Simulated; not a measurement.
**Structure relaxation of CoRu**

Method: DFT PBE, scalar-relativistic, plane waves, PAW. Cutoff 420 eV, Γ-centred k mesh, Gaussian smearing, collinear spin, first started from parallel moments.

CoRu was placed on the CuPt (L1_1) structure type (R-3m, No. 166), with Co in place of Cu, Ru in place of Pt, at a guessed volume.

```yaml
crystal:
  lattice:
    - [1.30592, 0.75398, 4.15961]
    - [-1.30592, 0.75398, 4.15961]
    - [0.00000, -1.50795, 4.15961]
  atoms:
    - { symbol: Co, position: [0.00000, 0.00000, 0.00000] }
    - { symbol: Ru, position: [0.50000, 0.50000, 0.50000] }
```

Cell and atoms relax at zero pressure; the relaxation can't lower the symmetry of the start.

Formation energies are uncorrected and refer to the elements' standard structures at the same level.

Q: Which crystal results?

A: It keeps R-3m (No. 166). The result has the CuPt (L1_1) structure. Conventional cell: a = 2.616 Å, c = 12.571 Å. Co is coordinated by 6 Ru at 2.58 Å and 6 Co at 2.62 Å; around Ru lie 6 Co at 2.58 Å and 6 Ru at 2.62 Å.

Space group R-3m:H (No. 166). a = 2.616 Å, b = 2.616 Å, c = 12.571 Å, α = 90.00°, β = 90.00°, γ = 120.00°
| atom | site | symmetry | x | y | z |
| --- | --- | --- | --- | --- | --- |
| Co | 3a | -3m | 0.0000 | 0.0000 | 0.0000 |
| Ru | 3b | -3m | 0.6667 | 0.3333 | 0.8333 |

Q: What are its volume, energy, gap and moment?

A: The volume per atom is 12.42 Å³, the density is 10.70 g/cm³ and the energy over the elements is 0.20 eV/atom. The gap on the 24×24×24 mesh is 0 eV (a metal), the net moment per atom is 0.55 μB and the largest site moment is 1.15 μB.

The final run used a 24×24×24 mesh on its 2-atom cell and 0.10 eV smearing. For metals, differences of a few meV/atom aren't resolved. Symmetry constrained the relaxation, so the result can be a saddle point.

Cost: 2 runs of about 7.5 core-minutes in all, on Arm Neoverse V2 (shared hosts).